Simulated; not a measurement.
Is this GeW structure a true minimum?

Theory: DFT PBE, scalar-relativistic, plane waves, PAW. Settings: cutoff 420 eV, Γ-centred mesh 18×18×16 on the computed 2-atom cell, Gaussian smearing of 0.10 eV; no spin polarisation.

The cell below (2 atoms, P-6m2 (No. 187)) is relaxed within its symmetry. It is a trial structure, and others of GeW can lie lower.

```xyz
2
Lattice="3.2120 0.0000 0.0000 -1.6060 2.7816 0.0000 0.0000 0.0000 3.6089" Properties=species:S:1:pos:R:3 pbc="T T T"
Ge    0.0000    0.0000    0.0000
W     1.6060    0.9272    1.8044
```

For the test a repeat of it with 8 atoms was strained at random by about 1.5 %, the atoms were moved at random (σ = 0.05 Å), and all was relaxed without symmetry on a coarse k mesh with 0.1 eV smearing.

The k mesh leaves about 4 meV/atom of noise in metals. Spin–orbit coupling is left out.

Question: Is the structure stable against such a distortion?

Answer: It returns to P-6m2 (No. 187), within 1 meV/atom of the start's energy. So it is a local minimum, stable against the distortions that fit this cell and this draw; softer or longer ones aren't excluded.

Cost: 3 runs of about 14 core-minutes in all, on Arm Neoverse N1 (shared hosts).